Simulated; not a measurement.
Input

```yaml
crystal:
  lattice:
    - [2.3678033498, 0.0, 0.0]
    - [0.0, 2.3678033498, 0.0]
    - [0.0, 0.0, 3.9494246259]
  atoms:
    - { symbol: Co, position: [0.0, 0.0, 0.0], spin: 1.873 }
    - { symbol: Co, position: [0.5, 0.5, 0.5], spin: -1.873 }
hamiltonian:
  xc: r2scan
  pseudopotentials:
    kind: paw
    paw:
      Co: "pseudopotentials/Co.paw"
basis:
  ecutwfc: 500
  fft_grid_basis: typed
kpoints:
  mp_grid: { grid: [15, 15, 9], shift: [0, 0, 0] }
magnetization:
  spin_polarized: true
scf:
  occupations: { method: fermi_dirac, width: 0.05 }
  lower_state_search: "off"
output:
  stress: true
```

and its output:

```
Engine: dft, x86_64-unknown-linux-gnu
Pseudopotentials: kind: paw
Pseudopotential: Co, paw, valence charge 17, recommended cutoff 500 eV (meta_gga) 
Functional definition: r2SCAN
  parameter k0 = 0.174
  parameter k1 = 0.065
  parameter a1 = 4.9479
  exchange = r2scan_x(k0 = k0, k1 = k1, a1 = a1)
  correlation = r2scan_c
Crystal: 2 atoms, lattice volume = 22.142 Å³
Basis set: ecut = 500 eV, 571 PW (Γ), exchange–correlation on 72×72×120 points (64 copies of the dense FFT grid, shifted against one another)
Bands: 23, of which v1, the nominal top of the filled ones, is band 17 counted from 1 (16 counted from 0)
Symmetry: 16 space group operations
Space group: P4/mmm (ITA 123), of the structure as read, at distance tolerance 2.8e-5 Å
Magnetic group: BNS 123.350 (UNI 1010), of the structure as read, at distance tolerance 2.8e-5 Å
k-points: 180 of 2025
Non-local potential: Co, projectors of the file, l = 0: 3, l = 1: 2, l = 2: 3, l = 3: 1
PAW form: soft (Blöchl's): semilocal exchange-correlation on the pseudo side does not see the compensation charge
PAW frozen core: Co, regenerated for the run's functional (the file was generated under x = pbe(κ = 0.804, μ = 0.2195149727645171), c = pbe(β = 0.06672455060314922))
PAW one-centre angular grid: Co, 590 points (default); XC on 160 Gauss nodes
Initial density: superposition of atomic densities (chi_scale 0.1, normalization cell)
Starting moments: Σ|m| = 3.746 μB on 2 of 2 sites
Starting magnetic order: antiferromagnet; a translation exchanges its spin sublattices: spin-degenerate at every k-point
Initial wavefunctions: pseudopotential atomic-orbital guess
Functional: x = r2scan, c = r2scan; τ floored in thin density (d = 2e-4 eV/Å³)
iter 1 solved again at ethr=3.63e-4 eV; its pass at ethr=3.10e-3 eV (dr2=1.23e-1 eV) is discarded
SCF iter   1: F=-10262.181937 eV  HF=-10261.922405 eV  |F-HF|=2.60e-1  |Δ(HF+E_count)|=         —  Δρ=3.22e-2 (↑3.22e-2 ↓3.22e-2)  dr2=1.23e-1  dr2_τ=7.40e-2  dr2_m=1.44e-1  M=0.000 μB ∫|m|=3.488 μB  β_m=1.00  ethr=3.63e-4  ⟨swp⟩=1.1  Hψ=22943  notcnv=0
SCF iter   2: F=-10262.304218 eV  HF=-10262.134429 eV  |F-HF|=1.70e-1  |Δ(HF+E_count)|=   2.12e-1  Δρ=1.44e-2 (↑1.44e-2 ↓1.44e-2)  dr2=2.45e-2  dr2_τ=2.12e-3  dr2_m=1.52e-2  M=0.000 μB ∫|m|=3.558 μB  β_m=1.00  ethr=3.62e-4  ⟨swp⟩=2.9  Hψ=8367  notcnv=0  κ⁻¹=1.0e0(r=1)
SCF iter   3: F=-10262.349588 eV  HF=-10262.216470 eV  |F-HF|=1.33e-1  |Δ(HF+E_count)|=   8.20e-2  Δρ=1.12e-2 (↑1.12e-2 ↓1.12e-2)  dr2=1.53e-2  dr2_τ=5.01e-4  dr2_m=6.91e-3  M=0.000 μB ∫|m|=3.620 μB  β_m=1.00  ethr=7.20e-5  ⟨swp⟩=2.1  Hψ=8677  notcnv=0  defer=2  κ⁻¹=1.3e-2(r=2)
...
SCF iter  11: F=-10262.434350 eV  HF=-10262.426186 eV  |F-HF|=8.16e-3  |Δ(HF+E_count)|=   1.24e-3  Δρ=1.99e-3 (↑1.99e-3 ↓1.99e-3)  dr2=5.11e-5  dr2_τ=1.50e-5  dr2_m=7.53e-4  M=0.000 μB ∫|m|=3.823 μB  β_m=0.30  ethr=9.96e-8  ⟨swp⟩=1.9  Hψ=5986  notcnv=0  defer=41  κ⁻¹=3.7e-3(r=2)
SCF iter  12: F=-10262.427208 eV  HF=-10262.403883 eV  |F-HF|=2.33e-2  |Δ(HF+E_count)|=   2.23e-2  Δρ=1.89e-3 (↑1.89e-3 ↓1.89e-3)  dr2=1.96e-4  dr2_τ=9.15e-6  dr2_m=6.49e-4  M=0.000 μB ∫|m|=3.790 μB  β_m=0.30  ethr=9.96e-8  ⟨swp⟩=3.1  Hψ=9561  notcnv=0  defer=41  κ⁻¹=2.0e-3(r=3)
SCF iter  13: F=-10262.438595 eV  HF=-10262.436182 eV  |F-HF|=2.41e-3  |Δ(HF+E_count)|=   3.23e-2  Δρ=6.49e-4 (↑6.49e-4 ↓6.49e-4)  dr2=5.00e-5  dr2_τ=1.26e-6  dr2_m=5.13e-5  M=0.000 μB ∫|m|=3.854 μB  β_m=0.30  ethr=9.96e-8  ⟨swp⟩=3.6  Hψ=11862  notcnv=0  defer=41  κ⁻¹=5.5e-4(r=4)
SCF iter  14: F=-10262.439320 eV  HF=-10262.438323 eV  |F-HF|=9.97e-4  |Δ(HF+E_count)|=   2.14e-3  Δρ=4.90e-4 (↑4.90e-4 ↓4.90e-4)  dr2=1.45e-5  dr2_τ=8.08e-7  dr2_m=3.63e-5  M=0.000 μB ∫|m|=3.862 μB  β_m=0.30  ethr=9.96e-8  ⟨swp⟩=2.0  Hψ=7877  notcnv=0  defer=42  κ⁻¹=5.4e-4(r=5)
SCF iter  15: F=-10262.439718 eV  HF=-10262.439330 eV  |F-HF|=3.88e-4  |Δ(HF+E_count)|=   1.01e-3  Δρ=3.82e-4 (↑3.82e-4 ↓3.82e-4)  dr2=6.65e-6  dr2_τ=3.12e-7  dr2_m=2.36e-5  M=0.000 μB ∫|m|=3.868 μB  β_m=0.30  ethr=4.28e-8  ⟨swp⟩=2.1  Hψ=7256  notcnv=0  defer=42  κ⁻¹=5.4e-4(r=6)
SCF iter  16: F=-10262.439785 eV  HF=-10262.439421 eV  |F-HF|=3.64e-4  |Δ(HF+E_count)|=   9.07e-5  Δρ=2.21e-4 (↑2.21e-4 ↓2.21e-4)  dr2=3.03e-6  dr2_τ=1.63e-7  dr2_m=7.82e-6  M=0.000 μB ∫|m|=3.869 μB  β_m=0.30  ethr=1.96e-8  ⟨swp⟩=2.0  Hψ=7159  notcnv=0  defer=42  κ⁻¹=1.9e-4(r=7)
SCF iter  17: F=-10262.439968 eV  HF=-10262.439963 eV  |F-HF|=4.65e-6  |Δ(HF+E_count)|=   5.42e-4  Δρ=5.57e-5 (↑5.57e-5 ↓5.57e-5)  dr2=2.14e-7  dr2_τ=1.33e-8  dr2_m=3.66e-7  M=0.000 μB ∫|m|=3.877 μB  β_m=0.30  ethr=8.91e-9  ⟨swp⟩=3.0  Hψ=8769  notcnv=0  defer=42  κ⁻¹=7.5e-6(r=8)
SCF iter  18: F=-10262.439968 eV  HF=-10262.439965 eV  |F-HF|=3.31e-6  |Δ(HF+E_count)|=   1.50e-6  Δρ=3.47e-5 (↑3.47e-5 ↓3.47e-5)  dr2=6.72e-8  dr2_τ=6.81e-9  dr2_m=1.59e-7  M=0.000 μB ∫|m|=3.877 μB  β_m=0.30  ethr=2.94e-10  ⟨swp⟩=4.0  Hψ=13224  notcnv=0  κ⁻¹=1.8e-5(r=8)
SCF iter  19: F=-10262.439969 eV  HF=-10262.439969 eV  |F-HF|=7.96e-8  |Δ(HF+E_count)|=   4.75e-6  Δρ=1.24e-5 (↑1.24e-5 ↓1.24e-5)  dr2=9.55e-9  dr2_τ=7.16e-10  dr2_m=2.30e-8  M=0.000 μB ∫|m|=3.878 μB  ethr=1.98e-10  ⟨swp⟩=5.0  Hψ=15169  notcnv=0
SCF 1 converged in 19 iterations: F = -10262.439969 eV  dr2 = 9.55e-9
this state was not tested for a lower state beside it, because the mixer in use, unlike msr1, does not test its closes by its own steps (another_mixer; see scf.mixing.algorithm and scf.lower_state_search)
SCF converged after 19 iterations
Magnetization: 0.0000 μB (17.0000 up, 17.0000 down)
Absolute magnetization: 3.8777 μB (∫|ρ↑−ρ↓|, with the PAW one-centre terms)
Spin contamination: 1.7411 ħ² per cell (⟨S²⟩ above its minimum at these occupations)
Per-site moments (μB) at R_I (Å): [(1.876186857668298, 0.9767188817924999), (-1.876186857668298, 0.9767188817924999)]
Free energy (F): -10262.439969 eV
Harris-Foulkes:  -10262.439969 eV  (|F-HF|=7.96e-8)
Internal energy: -10262.427292 eV  (E = F + TS)
E sigma→0 (E₀):  -10262.433631 eV
Entropy (-TS):   -0.012677 eV (-6.339 meV/atom)
Fermi energy:    18.501051 eV
--- Per-component energies (eV) ---
  E_band       = -551.754692
  E_kinetic    = 906.226411
  E_local      = -5735.615592  (includes V_loc(G=0)·N_el)
  E_nonlocal   = 914.329311
  E_hartree    = 2404.020868
  E_xc         = -314.689369
  E_vxc        = -458.783686  (∫ρ·V_xc dr)
  E_paw        = -3048.183154  (= ΣΔE_a)
  E_vpaw       = -1015.214204  (= ΣTr[D̂ρ^β])
  E_aug_tail   = 0.000065  (compensation charges beyond the density's cutoff)
  E_vtau       = 29.255711  (kinetic-family band-sum trace: ∫τ·v_τ [+ j·A + Jᵃ·Aᵃ] dr)
  E_ewald      = -5387.925419
  E_core_change = -0.590412  (= ΣΔE_core)
  E_smearing   = -0.012677  (= −TS)
  E_closure    = 0.000000  (closes the sum)
  Σ components = -10262.439969   (vs F -10262.439969, Δ=0.00e0)
--- Stress (GPa, compression-positive) ---
        0.077040       0.000000       0.000000
        0.000000       0.077040       0.000000
        0.000000       0.000000       0.230806
  P = ⅓ Tr σ = 0.1283 GPa (1.283 kbar)
```

Command:

```sh
dft run input.yaml --threads 1 --pin off --max-ram 3584MiB --backend cpu --events-out ev --progress --plain --runs-dir out
```

On 1 thread of Intel(R) Xeon(R) Platinum 8259CL CPU @ 2.50GHz (Skylake/Cascade Lake) (shared host) this took about 34 s of wall time and 35 s of CPU time.
